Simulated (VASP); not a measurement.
## RbCl: single point with PBE

RbCl:

```
Rb Cl
1.0
     4.01621    0.00000    0.00000
     0.00000    4.01621    0.00000
     0.00000    0.00000    4.01621
Rb Cl
1 1
Direct
  0.00000 0.00000 0.00000
  0.50000 0.50000 0.50000
```

The cell was built by a generator and needn't be a form met in nature.

The cell isn't the ideal one: hydrostatic strain +2.1%.

```
Program                : VASP 6.6.1
Task                   : single point
Functional             : PBE
Potentials or basis    : VASP PAW PBE potentials, release 64 (Rb_sv, Cl)
Cutoff                 : 520 eV
k mesh                 : 6 × 6 × 6
Occupations            : fermi-dirac, width 0.02 eV
Spin                   : no spin polarisation
Dipole correction      : no
Further INCAR settings : ALGO = Fast; EDIFF = 1e-06; NBANDS = 15
```

- Pressure: -0.2 GPa
- Band gap on the k mesh: 4.71 eV, indirect (least direct gap 4.81 eV)

Levels at points of the mesh, in eV from the valence-band top:
```
           k point  band 6  band 7  band 8  band 9  band 10  band 11
(0.00, 0.00, 0.00)   -0.10   -0.10   -0.10    4.71     6.28     6.28
(0.50, 0.00, 0.00)   -1.39   -0.18   -0.18    7.52     7.79     8.00
(0.50, 0.50, 0.00)   -0.79   -0.79    0.00    6.14     6.86     8.79
(0.50, 0.50, 0.50)   -1.09   -1.09   -1.09    9.42     9.42     9.42
```

Run time: 17 s on 1 thread of Intel(R) Xeon(R) Platinum 8259CL CPU @ 2.50GHz (Skylake/Cascade Lake), on a shared host, peak memory 0.17 GiB.

A k mesh can miss the band edges.
